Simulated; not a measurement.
# Sc on Pb(111): change of the work function, part 3 of 6

Wanted: Δφ(θ) for Sc/Pb(111), starting from the fcc site.

Plane-wave DFT, PBE, built-in PAW.

So far, work function, upper face (eV): step 2 (the clean slab) 3.75; step 3 (17 atoms, coverage 0.25 ML, cell 2x2) 2.71.

## Step 4: Adsorbate added, k-mesh 5×5×1, coverage 0.5 ML

System of this step: Sc/Pb(111). The cell holds 18 atoms: 16 Pb and 2 Sc. Cell: a = 7.000 Å, b = 7.000 Å, c = 29.314 Å, α = 90.0°, β = 90.0°, γ = 60.0°. Vacuum lies along c.

Another coverage, to see how the dipoles act on each other as their distance changes.

The input, input.yaml:

```yaml
crystal:
  lattice:
    - [7.0003571338, 1.0e-10, 0.0]
    - [3.5001785668, 6.0624871134, 0.0]
    - [0.0, 0.0, 29.3137668946]
  atoms:
    - { symbol: Pb, position: [0.0, 0.0, 0.3070229777] }
    - { symbol: Pb, position: [0.1666666667, 0.1666666667, 0.4045158671] }
    - { symbol: Pb, position: [0.3333333333, 0.3333333333, 0.5071787413] }
    - { symbol: Pb, position: [0.0, 0.0, 0.6032031443] }
    - { symbol: Pb, position: [0.0, 0.5, 0.3070229777] }
    - { symbol: Pb, position: [0.1666666667, 0.6666666667, 0.4045158671] }
    - { symbol: Pb, position: [0.3333333333, 0.8333333333, 0.5071787413] }
    - { symbol: Pb, position: [0.0, 0.5, 0.6032031443] }
    - { symbol: Pb, position: [0.5, 0.0, 0.3070229777] }
    - { symbol: Pb, position: [0.6666666667, 0.1666666667, 0.4045158671] }
    - { symbol: Pb, position: [0.8333333333, 0.3333333333, 0.5071787413] }
    - { symbol: Pb, position: [0.5, 0.0, 0.6032031443] }
    - { symbol: Pb, position: [0.5, 0.5, 0.3070229777] }
    - { symbol: Pb, position: [0.6666666667, 0.6666666667, 0.4045158671] }
    - { symbol: Pb, position: [0.8333333333, 0.8333333333, 0.5071787413] }
    - { symbol: Pb, position: [0.5, 0.5, 0.6032031443] }
    - { symbol: Sc, position: [0.1666666667, 0.1666666667, 0.6929770223] }
    - { symbol: Sc, position: [0.6666666667, 0.1666666667, 0.6929770223] }
kpoints:
  mp_grid: { grid: [5, 5, 1] }
hamiltonian:
  xc: pbe
scf:
  occupations: { method: fermi_dirac, width: 0.1 }
  convergence: { dr2_threshold: 1.0e-08 }
efield:
  axis: 3
  dipole_correction: true
  ramp_position: 0.97
  ramp_width: 0.06
relax:
  f_tol: 0.02
  max_steps: 60
  constraints: [{ sites: [0, 1, 4, 5, 8, 9, 12, 13] }]
output:
  bader: true
  dos: { projected: true, e_range: [-8, 4] }
  write_potential: true
  write_density: true
  volumetric_format: npy
```

Run with:

```console
dft run input.yaml --threads 4 --pin off --max-ram 12288MiB --backend cpu --events-out ev --progress --plain --runs-dir out
```

Numbers of over 12 decimals in the logs are rounded to 6 here.

Log:

```text
[...]
Crystal: 18 atoms, lattice volume = 1244.064 Å³
Basis set: ecut = 420 eV, 24319 PW (Γ), exchange–correlation on 96×96×400 points (8 copies of the dense FFT grid, shifted against one another)
Bands: 148, of which v1, the nominal top of the filled ones, is band 123 counted from 1 (122 counted from 0)
Symmetry: 4 space group operations
[...]
k-points: 9 of 25 (time reversal used)
[...]
SCF iter   1: F=—  HF=-194769.905977 eV  |F-HF|=—  |Δ(HF+E_count)|=         —  Δρ=5.38e-3  dr2=1.05e1  ethr=1.77e-3  p=0.198 e·Å  D=2.88e-2 V/Å  ΔV_dip=-0.85 eV  dr2_dipole=7.16e0  V_vac-E_F(+/−)=3.00/3.85 eV  ⟨swp⟩=7.7  Hψ=5432  notcnv=0
[...]
SCF iter  10: F=-194769.777100 eV  HF=-194769.777100 eV  |F-HF|=4.37e-9  |Δ(HF+E_count)|=   2.58e-8  Δρ=3.33e-7  dr2=1.99e-9  ethr=4.07e-12  p=0.122 e·Å  D=1.78e-2 V/Å  ΔV_dip=-0.52 eV  dr2_dipole=1.98e-11  V_vac-E_F(+/−)=3.18/3.70 eV  ⟨swp⟩=10.1  Hψ=8974  notcnv=0
SCF 1 converged in 10 iterations: F = -194769.777100 eV  dr2 = 1.99e-9
[...]
relax step   1: F+E_penalty+E_count = -194769.77709961 eV  Δ(F+E_penalty+E_count) = +0.000e0 eV  max|allowed force component| = 8.222e-1 eV/Å  Δτ_max = 0.0000 Å  (10 SCF iters, accepted)
[...]
SCF iter  10: F=-194770.099873 eV  HF=-194770.099873 eV  |F-HF|=4.92e-9  |Δ(HF+E_count)|=   4.16e-8  Δρ=4.18e-7  dr2=5.91e-9  ethr=1.62e-12  p=0.130 e·Å  D=1.89e-2 V/Å  ΔV_dip=-0.55 eV  dr2_dipole=1.80e-9  V_vac-E_F(+/−)=3.17/3.72 eV  ⟨swp⟩=10.7  Hψ=8382  notcnv=0
SCF 2 converged in 10 iterations: F = -194770.099873 eV  dr2 = 5.91e-9
relax step   2: F+E_penalty+E_count = -194770.09987296 eV  Δ(F+E_penalty+E_count) = -3.228e-1 eV  max|allowed force component| = 3.750e-1 eV/Å  Δτ_max = 0.1924 Å  (10 SCF iters, accepted)
[...]
SCF iter  10: F=-194770.144228 eV  HF=-194770.144228 eV  |F-HF|=2.85e-9  |Δ(HF+E_count)|=   4.73e-8  Δρ=3.87e-7  dr2=3.75e-9  ethr=2.56e-12  p=0.137 e·Å  D=2.00e-2 V/Å  ΔV_dip=-0.59 eV  dr2_dipole=8.22e-10  V_vac-E_F(+/−)=3.15/3.74 eV  ⟨swp⟩=10.8  Hψ=9076  notcnv=0
SCF 3 converged in 10 iterations: F = -194770.144228 eV  dr2 = 3.75e-9
relax step   3: F+E_penalty+E_count = -194770.14422790 eV  Δ(F+E_penalty+E_count) = -4.435e-2 eV  max|allowed force component| = 2.096e-1 eV/Å  Δτ_max = 0.1902 Å  (10 SCF iters, accepted)
[... from here on, the SCF cycles and remarks between the steps are left out ...]
relax step   4: F+E_penalty+E_count = -194770.15864373 eV  Δ(F+E_penalty+E_count) = -1.442e-2 eV  max|allowed force component| = 2.023e-2 eV/Å  Δτ_max = 0.0384 Å  (8 SCF iters, accepted)
relax step   5: F+E_penalty+E_count = -194770.15925296 eV  Δ(F+E_penalty+E_count) = -6.092e-4 eV  max|allowed force component| = 7.648e-3 eV/Å  Δτ_max = 0.0169 Å  (8 SCF iters, accepted)
relax step   6: F+E_penalty+E_count = -194770.16036446 eV  Δ(F+E_penalty+E_count) = -1.111e-3 eV  max|allowed force component| = 1.374e-2 eV/Å  Δτ_max = 0.0501 Å  (9 SCF iters, accepted)
relax step   7: F+E_penalty+E_count = -194770.16268239 eV  Δ(F+E_penalty+E_count) = -2.318e-3 eV  max|allowed force component| = 2.617e-2 eV/Å  Δτ_max = 0.1176 Å  (9 SCF iters, accepted)
relax step   8: F+E_penalty+E_count = -194770.16776624 eV  Δ(F+E_penalty+E_count) = -5.084e-3 eV  max|allowed force component| = 4.224e-2 eV/Å  Δτ_max = 0.1991 Å  (9 SCF iters, accepted)
relax step   9: F+E_penalty+E_count = -194770.17842299 eV  Δ(F+E_penalty+E_count) = -1.066e-2 eV  max|allowed force component| = 1.090e-1 eV/Å  Δτ_max = 0.1947 Å  (9 SCF iters, accepted)
relax step  10: F+E_penalty+E_count = -194770.20203422 eV  Δ(F+E_penalty+E_count) = -2.361e-2 eV  max|allowed force component| = 8.209e-2 eV/Å  Δτ_max = 0.1967 Å  (9 SCF iters, accepted)
relax step  11: F+E_penalty+E_count = -194770.23988365 eV  Δ(F+E_penalty+E_count) = -3.785e-2 eV  max|allowed force component| = 1.512e-1 eV/Å  Δτ_max = 0.1960 Å  (9 SCF iters, accepted)
relax step  12: F+E_penalty+E_count = -194770.30508108 eV  Δ(F+E_penalty+E_count) = -6.520e-2 eV  max|allowed force component| = 9.604e-2 eV/Å  Δτ_max = 0.1951 Å  (9 SCF iters, accepted)
relax step  13: F+E_penalty+E_count = -194770.37060977 eV  Δ(F+E_penalty+E_count) = -6.553e-2 eV  max|allowed force component| = 1.182e-1 eV/Å  Δτ_max = 0.1951 Å  (9 SCF iters, accepted)
relax step  14: F+E_penalty+E_count = -194770.44246305 eV  Δ(F+E_penalty+E_count) = -7.185e-2 eV  max|allowed force component| = 1.381e-1 eV/Å  Δτ_max = 0.1969 Å  (9 SCF iters, accepted)
relax step  15: F+E_penalty+E_count = -194770.51404938 eV  Δ(F+E_penalty+E_count) = -7.159e-2 eV  max|allowed force component| = 1.689e-1 eV/Å  Δτ_max = 0.1934 Å  (9 SCF iters, accepted)
relax step  16: F+E_penalty+E_count = -194770.57252564 eV  Δ(F+E_penalty+E_count) = -5.848e-2 eV  max|allowed force component| = 1.974e-1 eV/Å  Δτ_max = 0.1950 Å  (9 SCF iters, accepted)
relax step  17: F+E_penalty+E_count = -194770.61244401 eV  Δ(F+E_penalty+E_count) = -3.992e-2 eV  max|allowed force component| = 8.046e-2 eV/Å  Δτ_max = 0.2000 Å  (9 SCF iters, accepted)
relax step  18: F+E_penalty+E_count = -194770.63537374 eV  Δ(F+E_penalty+E_count) = -2.293e-2 eV  max|allowed force component| = 3.763e-2 eV/Å  Δτ_max = 0.2000 Å  (9 SCF iters, accepted)
relax step  19: F+E_penalty+E_count = -194770.64931734 eV  Δ(F+E_penalty+E_count) = -1.394e-2 eV  max|allowed force component| = 1.155e-1 eV/Å  Δτ_max = 0.1906 Å  (9 SCF iters, accepted)
relax step  20: F+E_penalty+E_count = -194770.61813719 eV  Δ(F+E_penalty+E_count) = +3.118e-2 eV  max|allowed force component| = 4.492e-1 eV/Å  Δτ_max = 0.1901 Å  (9 SCF iters, rejected (line search))
relax step  21: F+E_penalty+E_count = -194770.66382869 eV  Δ(F+E_penalty+E_count) = -1.451e-2 eV  max|allowed force component| = 3.725e-2 eV/Å  Δτ_max = 0.0910 Å  (9 SCF iters, accepted)
relax step  22: F+E_penalty+E_count = -194770.67990376 eV  Δ(F+E_penalty+E_count) = -1.608e-2 eV  max|allowed force component| = 7.131e-2 eV/Å  Δτ_max = 0.0977 Å  (8 SCF iters, accepted)
relax step  23: F+E_penalty+E_count = -194770.71181047 eV  Δ(F+E_penalty+E_count) = -3.191e-2 eV  max|allowed force component| = 1.391e-1 eV/Å  Δτ_max = 0.1473 Å  (9 SCF iters, accepted)
relax step  24: F+E_penalty+E_count = -194770.76437998 eV  Δ(F+E_penalty+E_count) = -5.257e-2 eV  max|allowed force component| = 2.461e-1 eV/Å  Δτ_max = 0.1934 Å  (9 SCF iters, accepted)
relax step  25: F+E_penalty+E_count = -194770.87286582 eV  Δ(F+E_penalty+E_count) = -1.085e-1 eV  max|allowed force component| = 1.422e-1 eV/Å  Δτ_max = 0.1946 Å  (9 SCF iters, accepted)
relax step  26: F+E_penalty+E_count = -194770.98745178 eV  Δ(F+E_penalty+E_count) = -1.146e-1 eV  max|allowed force component| = 8.941e-2 eV/Å  Δτ_max = 0.1948 Å  (10 SCF iters, accepted)
relax step  27: F+E_penalty+E_count = -194771.08321159 eV  Δ(F+E_penalty+E_count) = -9.576e-2 eV  max|allowed force component| = 1.347e-1 eV/Å  Δτ_max = 0.1979 Å  (10 SCF iters, accepted)
relax step  28: F+E_penalty+E_count = -194771.17970206 eV  Δ(F+E_penalty+E_count) = -9.649e-2 eV  max|allowed force component| = 2.179e-1 eV/Å  Δτ_max = 0.1988 Å  (9 SCF iters, accepted)
relax step  29: F+E_penalty+E_count = -194771.31875257 eV  Δ(F+E_penalty+E_count) = -1.391e-1 eV  max|allowed force component| = 1.120e-1 eV/Å  Δτ_max = 0.1951 Å  (9 SCF iters, accepted)
relax step  30: F+E_penalty+E_count = -194771.38182607 eV  Δ(F+E_penalty+E_count) = -6.307e-2 eV  max|allowed force component| = 6.521e-2 eV/Å  Δτ_max = 0.2000 Å  (9 SCF iters, accepted)
relax step  31: F+E_penalty+E_count = -194771.42969128 eV  Δ(F+E_penalty+E_count) = -4.787e-2 eV  max|allowed force component| = 6.265e-2 eV/Å  Δτ_max = 0.1948 Å  (9 SCF iters, accepted)
relax step  32: F+E_penalty+E_count = -194771.45603695 eV  Δ(F+E_penalty+E_count) = -2.635e-2 eV  max|allowed force component| = 1.778e-1 eV/Å  Δτ_max = 0.1961 Å  (9 SCF iters, accepted)
relax step  33: F+E_penalty+E_count = -194771.49719101 eV  Δ(F+E_penalty+E_count) = -4.115e-2 eV  max|allowed force component| = 6.587e-2 eV/Å  Δτ_max = 0.1920 Å  (9 SCF iters, accepted)
relax step  34: F+E_penalty+E_count = -194771.51704693 eV  Δ(F+E_penalty+E_count) = -1.986e-2 eV  max|allowed force component| = 2.573e-2 eV/Å  Δτ_max = 0.1909 Å  (9 SCF iters, accepted)
relax step  35: F+E_penalty+E_count = -194771.52158888 eV  Δ(F+E_penalty+E_count) = -4.542e-3 eV  max|allowed force component| = 5.017e-2 eV/Å  Δτ_max = 0.1946 Å  (9 SCF iters, accepted)
SCF iter   1: F=—  HF=-194771.523166 eV  |F-HF|=—  |Δ(HF+E_count)|=         —  Δρ=2.82e-4  dr2=8.09e-3  ethr=9.75e-6  p=-0.004 e·Å  D=-6.21e-4 V/Å  ΔV_dip=0.02 eV  dr2_dipole=3.69e-3  V_vac-E_F(+/−)=3.66/3.65 eV  ⟨swp⟩=3.9  Hψ=3311  notcnv=0  defer=2
[...]
SCF iter   7: F=-194771.522929 eV  HF=-194771.522929 eV  |F-HF|=3.38e-9  |Δ(HF+E_count)|=   5.30e-9  Δρ=2.51e-7  dr2=1.29e-9  ethr=4.07e-12  p=-0.005 e·Å  D=-7.51e-4 V/Å  ΔV_dip=0.02 eV  dr2_dipole=1.08e-12  V_vac-E_F(+/−)=3.67/3.65 eV  ⟨swp⟩=10.7  Hψ=9120  notcnv=0
SCF 36 converged in 7 iterations: F = -194771.522929 eV  dr2 = 1.29e-9
relax step  36: F+E_penalty+E_count = -194771.52292903 eV  Δ(F+E_penalty+E_count) = -1.340e-3 eV  max|allowed force component| = 1.660e-2 eV/Å  Δτ_max = 0.0429 Å  (7 SCF iters, accepted)
[...]
SCF converged after 7 iterations
Free energy (F): -194771.522929 eV
[...]
Internal energy: -194771.066497 eV  (E = F + TS)
E sigma→0 (E₀):  -194771.294713 eV
Entropy (-TS):   -0.456432 eV (-25.357 meV/atom)
Fermi energy:    2.558862 eV
Dipole field:    D = -0.000751 V/Å  (p = -0.005166 e·Å, saw-weighted, corrected)
Work function:   Φ+ = 3.6672 eV   Φ− = 3.6452 eV
[...]
--- Forces (eV/Å), atoms counted from 1 ---
  atom   1  Pb     0.00000000    -0.01802034     0.12651945
  atom   2  Pb     0.00000000    -0.06631245    -0.12903212
  atom   3  Pb     0.00000000    -0.01414762    -0.01660471
  atom   4  Pb     0.00000000    -0.00046614     0.00412347
  atom   5  Pb    -0.00000000     0.01642105     0.15666029
  atom   6  Pb    -0.00000000     0.06882908    -0.15251329
  atom   7  Pb    -0.00000000     0.00964312     0.01559536
  atom   8  Pb     0.00000000    -0.00163966    -0.00446281
  atom   9  Pb     0.00000000    -0.01802034     0.12651945
  atom  10  Pb     0.00000000    -0.06631245    -0.12903212
  atom  11  Pb     0.00000000    -0.01414762    -0.01660471
  atom  12  Pb     0.00000000    -0.00046614     0.00412347
  atom  13  Pb    -0.00000000     0.01642105     0.15666029
  atom  14  Pb    -0.00000000     0.06882908    -0.15251329
  atom  15  Pb    -0.00000000     0.00964312     0.01559536
  atom  16  Pb     0.00000000    -0.00163966    -0.00446281
  atom  17  Sc    -0.00000000     0.00569147    -0.00029091
  atom  18  Sc    -0.00000000     0.00569147    -0.00029091
  max |Σ_I F_I| component: 1.05e-5 eV/Å
--- Band table (eV; the first three rows and the last of 9) ---
  k-point 0: bands = [... 119 lower, 1.7458, 1.9873, 2.0754, 2.7780, 3.0003, 3.1616, 3.1779, 3.3658, ... 21 higher]
  k-point 1: bands = [... 119 lower, 1.8158, 2.1144, 2.2365, 2.7738, 2.8105, 2.9397, 3.2511, 3.2582, ... 21 higher]
  k-point 2: bands = [... 119 lower, 1.9872, 2.4710, 2.5600, 2.5661, 2.6163, 2.8668, 2.8963, 3.1438, ... 21 higher]
  k-point 8: bands = [... 119 lower, 2.1089, 2.3412, 2.3991, 2.5040, 2.5716, 2.6367, 2.7228, 2.8373, ... 21 higher]
--- Relaxed structure (36 steps of the walk, 35 accepted, 0 SCFs on fresh bases) ---
  F+E_penalty+E_count = -194771.52292903 eV   max|allowed force component| = 1.660e-2 eV/Å
  atoms:
    - { symbol: Pb, position: [-4.240435163588617e-18, 0, 0.307023] }
    - { symbol: Pb, position: [0.166667, 0.1666666667, 0.404516] }
    - { symbol: Pb, position: [0.321851, 0.356297, 0.503090] }
    - { symbol: Pb, position: [-0.045486, 0.090972, 0.597146] }
    - { symbol: Pb, position: [-2.7755575615628914e-17, 0.5, 0.307023] }
    - { symbol: Pb, position: [0.166667, 0.666667, 0.404516] }
    - { symbol: Pb, position: [0.445673, 0.608654, 0.581856] }
    - { symbol: Pb, position: [0.069556, 0.360889, 0.687504] }
    - { symbol: Pb, position: [0.5, 0.0, 0.307023] }
    - { symbol: Pb, position: [0.666667, 0.1666666667, 0.404516] }
    - { symbol: Pb, position: [0.821851, 0.356297, 0.503090] }
    - { symbol: Pb, position: [0.454514, 0.090972, 0.597146] }
    - { symbol: Pb, position: [0.500000, 0.500000, 0.307023] }
    - { symbol: Pb, position: [0.666667, 0.666667, 0.404516] }
    - { symbol: Pb, position: [0.945673, 0.608654, 0.581856] }
    - { symbol: Pb, position: [0.569556, 0.360889, 0.687504] }
    - { symbol: Sc, position: [0.318773, -0.137545, 0.671834] }
    - { symbol: Sc, position: [0.818773, -0.137545, 0.671834] }
--- Bader charges: 18 sites ---
  site symbol  charge [e]  shift [e]
     0     Pb      0.0085     0.0000
     1     Pb     -0.0055     0.0000
     2     Pb      0.0460     0.0000
     3     Pb     -0.3511     0.0000
     4     Pb     -0.0001     0.0000
     5     Pb      0.0088     0.0000
     6     Pb     -0.1593     0.0000
     7     Pb     -0.5612     0.0000
     8     Pb      0.0085     0.0000
     9     Pb     -0.0055     0.0000
    10     Pb      0.0460     0.0000
    11     Pb     -0.3511     0.0000
    12     Pb     -0.0001     0.0000
    13     Pb      0.0088     0.0000
    14     Pb     -0.1593     0.0000
    15     Pb     -0.5612     0.0000
    16     Sc      1.0140     0.0001
    17     Sc      1.0140     0.0001
  estimated error of the sums over rays = 5.4e-4 e
```

Wall time 30 min (4 threads of Arm Neoverse V2, shared host); peak memory 4.4 GiB; 1.9 h of CPU time.

Step by step (22 of 36):

```csv
step,energy less that of the first step (eV),largest force component (eV/Å)
1,0.0000,0.8222
3,-0.3671,0.2096
4,-0.3815,0.0202
6,-0.3833,0.0137
8,-0.3907,0.0422
9,-0.4013,0.1090
11,-0.4628,0.1512
13,-0.5935,0.1182
14,-0.6654,0.1381
16,-0.7954,0.1974
18,-0.8583,0.0376
19,-0.8722,0.1155
21,-0.8867,0.0372
23,-0.9347,0.1391
24,-0.9873,0.2461
26,-1.2104,0.0894
28,-1.4026,0.2179
29,-1.5417,0.1120
31,-1.6526,0.0627
33,-1.7201,0.0659
34,-1.7399,0.0257
36,-1.7458,0.0166
```

Relaxation step 20 was tried and not accepted.

The run keeps the 4 symmetry operations that it works with, so distortions that break them were not tested.

The atoms that moved most (Å):

```csv
atom,dx,dy,dz,length
Pb16,0.000,-0.843,2.471,2.611
Pb8,0.000,-0.843,2.471,2.611
Pb15,0.000,-1.362,2.189,2.578
Pb7,0.000,-1.362,2.189,2.578
Sc17,0.000,-1.844,-0.620,1.946
Sc18,0.000,-1.844,-0.620,1.946
Pb12,0.000,0.552,-0.178,0.579
Pb4,0.000,0.552,-0.178,0.579
```

Final coordinates:

```xyz
18
Lattice="7.0004 0.0000 0.0000 3.5002 6.0625 0.0000 0.0000 0.0000 29.3138" Properties=species:S:1:pos:R:3
Pb    0.0000    0.0000    9.0000
Pb    1.7501    1.0104   11.8579
Pb    3.5002    2.1600   14.7475
Pb    0.0000    0.5515   17.5046
Pb    1.7501    3.0312    9.0000
Pb    3.5002    4.0417   11.8579
Pb    5.2503    3.6900   17.0564
Pb    1.7501    2.1879   20.1533
Pb    3.5002    0.0000    9.0000
Pb    5.2503    1.0104   11.8579
Pb    7.0004    2.1600   14.7475
Pb    3.5002    0.5515   17.5046
Pb    5.2503    3.0312    9.0000
Pb    7.0004    4.0417   11.8579
Pb    8.7504    3.6900   17.0564
Pb    5.2503    2.1879   20.1533
Sc    1.7501   -0.8339   19.6940
Sc    5.2503   -0.8339   19.6940
```

This step gave:

| Property | Result |
| --- | --- |
| energy at zero smearing | -194771.2947 eV |
| work function, upper face | 3.667 eV |
| work function, lower face | 3.645 eV |
| dipole along the normal | -0.005166 e·Å |
| step between the vacuum levels | 0.02203 eV |

The density of states has structure finer than the step of the table below, so its rows give means over 0.5 eV, whole bins alone (the curve runs from -8 to 1.98 eV). Peaks (eV: height): -7.22: 22.7, -6.95: 30.3, -1.86: 24.0, -0.81: 34.2, 0.93: 25.0, 1.38: 28.6, 1.50: 34.3.

The density of states by energy, zero at the Fermi level; means over each step:

energy (eV), density of states (states/eV a cell) and a bar:
```
     -7.5        9.0 ############
     -7.0       10.5 ##############
     -6.5        3.2 ####
     -6.0        0.0 
     -5.5        0.0 
     -5.0        0.0 
     -4.5        0.0 
     -4.0        0.0 
     -3.5        2.1 ###
     -3.0        7.2 ##########
     -2.5        9.6 #############
     -2.0       15.0 #####################
     -1.5       12.1 #################
     -1.0       13.9 ###################
     -0.5        9.3 #############
      0.0       14.4 ####################
      0.5       12.0 ################
      1.0       14.9 ####################
      1.5       21.9 ##############################
```

Projected DOS per atom over height of the atomic layer and energy from the Fermi level. Layers: Pb4 Pb4 Pb2 Pb4 Sc2 Pb2 from below.

Values in states/eV, 22 rows by 6 columns, each cell a mean:
```
0.80 0.67 0.64 0.60 3.50 0.74
0.92 0.56 0.89 0.64 4.09 0.57
0.64 0.51 0.61 0.47 2.89 0.39
0.57 0.58 0.34 0.45 2.00 0.47
0.74 0.71 0.51 0.55 1.63 0.74
0.33 0.23 0.56 0.44 1.06 0.84
0.72 0.63 0.72 0.62 0.86 1.01
0.64 0.62 0.56 0.69 0.44 1.00
0.80 0.81 0.77 0.76 0.44 0.99
0.78 0.81 0.58 0.69 0.28 0.60
0.40 0.48 0.50 0.64 0.28 0.32
0.20 0.30 0.31 0.43 0.21 0.19
0.02 0.03 0.04 0.04 0.01 0.00
0.00 0.00 0.00 0.00 0.00 0.00
0.00 0.00 0.00 0.00 0.00 0.00
0.00 0.00 0.00 0.00 0.00 0.00
0.00 0.00 0.00 0.00 0.00 0.00
0.00 0.00 0.00 0.00 0.00 0.00
0.02 0.05 0.20 0.10 0.01 0.08
0.65 0.65 0.70 0.50 0.07 0.60
0.69 0.66 0.58 0.70 0.08 0.56
0.71 0.63 0.54 0.74 0.12 0.91
```
Columns: height of the atomic layer (Å) from 9 to 20.2 (not evenly spaced); rows upwards: energy from the Fermi level (eV) from -7.96 to 1.95.

The relaxation took 36 steps and lowered the energy by 1.7 eV; the largest force on the free atoms ends at 0.017 eV/Å.

The covered face has 3.67 eV, -0.08 eV against the clean one; the bare back face has moved by -0.10 eV, a measure of how thin the slab is. The added atoms end 0.5 Å under the highest substrate atom on average, so this is no overlayer any more.

[end of part 3 of 6]

[Logs are printed without paths, hosts, clocks, repeated set-up lines and the standing remarks that a program may print on its own settings, such as how far it seeks lower states.]

[Hosts, paths, dates, database ids (printed as entryN), source tags and the programs' standing remarks are cut or masked in the printed files.]

[Maps of the electrostatic potential energy from the program leave out the sawtooth potential of an applied field or a dipole correction, so their vacuum need not be flat; planar profiles and work functions include it.]

[The density of states shown here was stored with 400 of the rows of the run's finer table, so its peaks can read low, often by over a quarter, or be missed, and its means over a window can be off by a tenth or more.]
